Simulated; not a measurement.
## Structures of SbBr: which is lowest?

Plane-wave DFT with scalar-relativistic PAW potentials, cutoff 420 eV, Γ-centred meshes chosen by cell and gap, Gaussian smearing with energies taken to zero width. Every cell was relaxed (cell and atoms) in a run of its own, within the symmetry of its start. Functional: PBE.

Relaxed structures (starts from databases or built by putting these elements on another compound's sites):
A. P4/mmm, 2 atoms in the computed cell, a = 3.352 Å, c = 4.787 Å; sites (symmetry × multiplicity) Sb 4/mmm × 1, Br 4/mmm × 1; start: built
B. Fm-3m, 2 atoms in the computed cell, a = 6.319 Å; sites (symmetry × multiplicity) Sb m-3m × 4, Br m-3m × 4; start: built
C. P4/nmm, 4 atoms in the computed cell, a = 4.703 Å, c = 4.968 Å; sites (symmetry × multiplicity) Sb 4mm × 2, Br -4m2 × 2; start: built

Rank them by energy. Could pressure change the order?

| structure | group | E − E(lowest) (meV/atom) | V (Å³/atom) | gap on mesh (eV) |
| --- | --- | --- | --- | --- |
| C | P4/nmm | 0.0 | 27.46 | 0.00 |
| A | P4/mmm | 4.9 | 26.88 | 0.00 |
| B | Fm-3m | 187 | 31.55 | 0.00 |

C and A are level within the 5 meV/atom that separate runs leave open. The two lowest differ in volume by under 3 %, too little for a first-order estimate of what pressure does to that pair (other pairs aren't weighed here). Other structures may lie lower than all of these, and vibrations aren't counted.

Spin-orbit coupling is left out, which matters for the bands of heavy elements.

Time and hardware: 3 timed runs behind this (PBE cell relaxation; inputs of 2 to 4 atoms) needed 29 s to 2 min of wall time each, on one thread of Intel Xeon Platinum 8488C (Sapphire Rapids). Launch command: `dft run input.yaml --threads 1 --pin off --max-ram 2560MiB --backend cpu --events-out ev --progress --plain --runs-dir out`. The hosts were shared with other jobs. The program was a development build.
